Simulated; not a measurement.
SiO2 built on the anatase prototype at its r2SCAN geometry, run at 3 levels of theory. These are computed values for a spin-unpolarised cell that may be hypothetical; none is a measurement.

The HSE06 input:
```yaml
crystal:
  lattice:
    - [-1.7448856757, 1.7448856757, 4.2030844901]
    - [1.7448856757, -1.7448856757, 4.2030844901]
    - [1.7448856757, 1.7448856757, -4.2030844901]
  atoms:
    - { symbol: Si, position: [0.75, 0.25, 0.5] }
    - { symbol: Si, position: [0.0, 0.0, 0.0] }
    - { symbol: O, position: [0.5409502157, 0.0409502157, 0.5] }
    - { symbol: O, position: [0.7909502157, 0.7909502157, 0.0] }
    - { symbol: O, position: [0.2090497843, 0.2090497843, 0.0] }
    - { symbol: O, position: [0.9590497843, 0.4590497843, 0.5] }
kpoints:
  mp_grid: { grid: [6, 6, 6] }
  band_path:
    path:
      - [0.0, 0.0, 0.0]
      - [0.0, 0.0, 0.5]
      - [0.25, 0.25, 0.25]
      - [0.0, 0.5, 0.0]
      - [0.5, 0.5, -0.5]
      - [0.2930861534, 0.7069138466, -0.2930861534]
      - [-0.2930861534, 0.2930861534, 0.2930861534]
      - [-0.0861723067, 0.0861723067, 0.5]
      - [0.5, 0.5, -0.0861723067]
      - [-0.005208, -0.005208, 0.432292]
    npoints: 1
hamiltonian:
  xc: hse06
scf:
  occupations: { method: fixed }
  n_extra_bands: 5
output:
  forces: true
  stress: true
  eigenvalues: true
  write_density: true
  write_potential: true
  elf: true
  volumetric_format: npy
```

Main results, then, where recorded, the levels near the gap in eV from the Fermi energy (columns number the bands from 0), one row a point of the path (Γ, X, P, N, M, S, S₀, R, G, (-0.005, -0.005, 0.432)):
```
Crystal: 6 atoms, lattice volume = 51.187 Å³
Symmetry: 16 space group operations
Space group: I41/amd (ITA 141)
```
```
Basis set: ecut = 420 eV, 1007 PW (Γ)
k-points: 30 of 216
SCF 1 stopped early in 2 iterations: F = -3546.710938 eV  dr2 = 6.76e-4
Exchange kernel: α = 0.2500, screened, ω = 0.2079 Å⁻¹, Wigner–Seitz truncation, v(0) = 1046.2927 eV·Å³, q-mesh 6×6×6
SCF 2 stopped early in 5 iterations: F = -3547.492640 eV  dr2 = 4.16e-6
hybrid outer 1: dexx = +1.143e-2 eV, tail = 2.22e-5 eV
SCF 3 converged in 4 iterations: F = -3547.492628 eV  dr2 = 1.34e-9
hybrid outer 2: dexx = +1.796e-7 eV, tail = 6.25e-9 eV, Δε = 2.59e-3 eV, ΔF = 4.51e-3 eV/Å
Free energy (F): -3547.492628 eV
Fermi energy:    6.848139 eV
--- Forces (eV/Å), atoms counted from 1 ---
  atom   1  Si      0.00000      0.00000      0.00000
  atom   2  Si      0.00000      0.00000      0.00000
  atom   3  O       0.00000      0.00000      0.11525
  atom   4  O       0.00000      0.00000      0.11525
  atom   5  O       0.00000      0.00000    -0.11525
  atom   6  O       0.00000      0.00000    -0.11525
--- Stress (GPa, compression-positive) ---
       -1.248289       0.000000       0.000000
        0.000000      -1.248289       0.000000
        0.000000       0.000000      -1.878832
  P = ⅓ Tr σ = -1.4585 GPa (-14.585 kbar)
```
```tsv
band_13	band_14	band_15	band_16	band_17	band_18
-0.811	-0.771	-0.771	8.407	10.974	13.281
-2.049	-0.060	-0.060	12.026	12.026	13.478
-1.926	0.019	0.019	12.580	12.580	12.806
-2.003	-1.396	-1.244	11.153	11.510	13.488
-2.216	-0.515	-0.515	9.620	9.620	12.527
-1.768	-1.284	-0.858	10.805	11.333	13.239
-1.768	-1.284	-0.858	10.805	11.333	13.239
-1.922	-0.093	-0.093	11.830	11.830	13.242
-1.922	-0.093	-0.093	11.830	11.830	13.242
-1.891	-0.418	0.032	12.199	12.283	12.577
```

HSE06 gives an indirect gap of 8.37 eV, from k = (-0.005, -0.005, 0.432) to Γ; the least direct gap is 9.18 eV at Γ.

Q: In the first input these blocks are replaced (the band path and keys that only write files left aside):
```yaml
hamiltonian:
  xc: pbe0
```
What comes out?

A:
```
Basis set: ecut = 420 eV, 1007 PW (Γ)
k-points: 30 of 216
SCF 1 stopped early in 2 iterations: F = -3546.711932 eV  dr2 = 6.76e-4
Exchange kernel: α = 0.2500, full range, Wigner–Seitz truncation, v(0) = 17014.1616 eV·Å³, q-mesh 6×6×6
SCF 2 stopped early in 6 iterations: F = -3548.193410 eV  dr2 = 1.83e-6
hybrid outer 1: dexx = +1.426e-2 eV, tail = 2.07e-5 eV
SCF 3 converged in 3 iterations: F = -3548.193456 eV  dr2 = 4.96e-9
hybrid outer 2: dexx = +3.392e-7 eV, tail = 1.58e-8 eV, Δε = 2.22e-3 eV, ΔF = 4.46e-3 eV/Å
Free energy (F): -3548.193456 eV
Fermi energy:    6.444246 eV
--- Forces (eV/Å), atoms counted from 1 ---
  atom   1  Si      0.00000      0.00000      0.00000
  atom   2  Si      0.00000      0.00000      0.00000
  atom   3  O       0.00000      0.00000      0.11224
  atom   4  O       0.00000      0.00000      0.11224
  atom   5  O       0.00000      0.00000    -0.11224
  atom   6  O       0.00000      0.00000    -0.11224
--- Stress (GPa, compression-positive) ---
       -1.300055       0.000000       0.000000
        0.000000      -1.300055       0.000000
        0.000000       0.000000      -1.908735
  P = ⅓ Tr σ = -1.5029 GPa (-15.029 kbar)
```
```tsv
band_13	band_14	band_15	band_16	band_17	band_18
-0.807	-0.774	-0.774	9.173	11.771	14.039
-2.050	-0.061	-0.061	12.808	12.808	14.273
-1.926	0.019	0.019	13.364	13.364	13.595
-2.010	-1.405	-1.246	11.937	12.299	14.267
-2.222	-0.516	-0.516	10.400	10.400	13.295
-1.774	-1.291	-0.857	11.590	12.115	14.029
-1.774	-1.291	-0.857	11.590	12.115	14.029
-1.922	-0.094	-0.094	12.612	12.612	14.032
-1.922	-0.094	-0.094	12.612	12.612	14.032
-1.891	-0.420	0.031	12.983	13.064	13.370
```
PBE0 gives an indirect gap of 9.14 eV, from k = (-0.005, -0.005, 0.432) to Γ; the least direct gap is 9.95 eV at Γ. The mean pressure at these positions is -1.5 GPa, compression counted positive. (The program warns that its thresholds are loose for a hybrid's stress.)

Q: In the first input these blocks are replaced (the band path and keys that only write files left aside):
```yaml
hamiltonian:
  xc: r2scan0
```
What comes out?

A:
```
Basis set: ecut = 500 eV, 1291 PW (Γ)
k-points: 30 of 216
SCF 1 stopped early in 3 iterations: F = -3558.925308 eV  dr2 = 7.31e-4
Exchange kernel: α = 0.2500, full range, Wigner–Seitz truncation, v(0) = 17014.1616 eV·Å³, q-mesh 6×6×6
SCF 2 stopped early in 6 iterations: F = -3557.349783 eV  dr2 = 1.42e-7
hybrid outer 1: dexx = +5.140e-3 eV, tail = 7.76e-6 eV
SCF 3 converged in 4 iterations: F = -3557.349806 eV  dr2 = 8.83e-10
hybrid outer 2: dexx = +1.043e-7 eV, tail = 3.72e-9 eV, Δε = 8.47e-4 eV, ΔF = 4.07e-4 eV/Å
Free energy (F): -3557.349806 eV
Fermi energy:    6.165851 eV
--- Forces (eV/Å), atoms counted from 1 ---
  atom   1  Si      0.00000      0.00000      0.00000
  atom   2  Si      0.00000      0.00000      0.00000
  atom   3  O       0.00000      0.00000      0.15883
  atom   4  O       0.00000      0.00000      0.15883
  atom   5  O       0.00000      0.00000    -0.15883
  atom   6  O       0.00000      0.00000    -0.15883
--- Stress (GPa, compression-positive) ---
       -6.270966       0.000000       0.000000
        0.000000      -6.270966       0.000000
        0.000000       0.000000      -7.116769
  P = ⅓ Tr σ = -6.5529 GPa (-65.529 kbar)
```
```tsv
band_13	band_14	band_15	band_16	band_17	band_18
-0.812	-0.800	-0.800	9.765	12.452	14.518
-2.065	-0.059	-0.059	13.440	13.440	15.018
-1.933	0.019	0.019	13.992	13.992	14.293
-2.031	-1.438	-1.252	12.582	12.991	14.837
-2.241	-0.535	-0.535	11.016	11.016	13.810
-1.800	-1.317	-0.862	12.270	12.738	14.729
-1.800	-1.317	-0.862	12.270	12.738	14.729
-1.937	-0.094	-0.094	13.255	13.255	14.746
-1.937	-0.094	-0.094	13.255	13.255	14.746
-1.904	-0.417	0.028	13.625	13.687	14.110
```
r2SCAN0 gives an indirect gap of 9.74 eV, from k = (-0.005, -0.005, 0.432) to Γ; the least direct gap is 10.56 eV at Γ. With the atoms held, the mean pressure is -6.6 GPa (compression positive). (The program warns that its thresholds are loose for a hybrid's stress.)

Totals of different functionals can't be compared.

Wall time of the runs with 6 atoms in the input: PBE band structure, 3.7 s on 2 threads; PBE relaxation, 18 s on 2 threads; HSE06 single point, 34 s on one NVIDIA H100 GPU, with 2 threads; r2SCAN relaxation, 37 s on 2 threads; r2SCAN0 single point, 70 s on one NVIDIA H100 GPU, with 2 threads; PBE0 single point, 82 s on one NVIDIA H100 GPU, with 2 threads. They ran on 2 threads of AMD EPYC 7R13 (Zen 3), plus one NVIDIA H100 GPU for 3 of the runs. Each time covers all that its run computed. The hosts were shared, and the program was a development build.
